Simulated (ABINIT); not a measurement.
TiP:

```
CELL_PARAMETERS angstrom
0.00000 2.77530 2.77530
2.77530 0.00000 2.77530
2.77530 2.77530 0.00000
ATOMIC_POSITIONS crystal
Ti 0.50000 0.50000 0.50000
P 0.25000 0.25000 0.25000
```

The cell was built by a generator and needn't be a form met in nature.

Base run:

| Property | Result |
| --- | --- |
| Program | ABINIT 10.8.3 (patched build) |
| Functional | AM05 |
| Potentials or basis | JTH PAW PBE v2.0 |
| Cutoff | 653 eV |
| k mesh | 8 × 8 × 8 |
| Occupations | fermi-dirac, width 0.05 eV |
| Spin | no spin polarisation |

Its results: band gap on the k mesh none (metal or under the smearing width); pressure -2.6 GPa.

Question: After a change of settings the same cell gave: band gap on the k mesh none (metal or under the smearing width); pressure 1.9 GPa. Which change was it?
A. functional from AM05 to LDA
B. functional from AM05 to BLYP
C. functional from AM05 to PBEsol
D. functional from AM05 to r2SCAN

Answer: D.

Caveats: the PAW data sets were made with another functional, which shifts forces and pressure a little.

Timing: 7 timed runs behind this (inputs of 2 atoms) needed 71 s to 7.3 min of wall time each (median 78 s), on one thread of Arm Neoverse V2. Of these: LDA band structure, 71 s; r2SCAN band structure, 4.3 min. Each time covers all that its run computed. The hosts were shared with other jobs, which can slow a run.
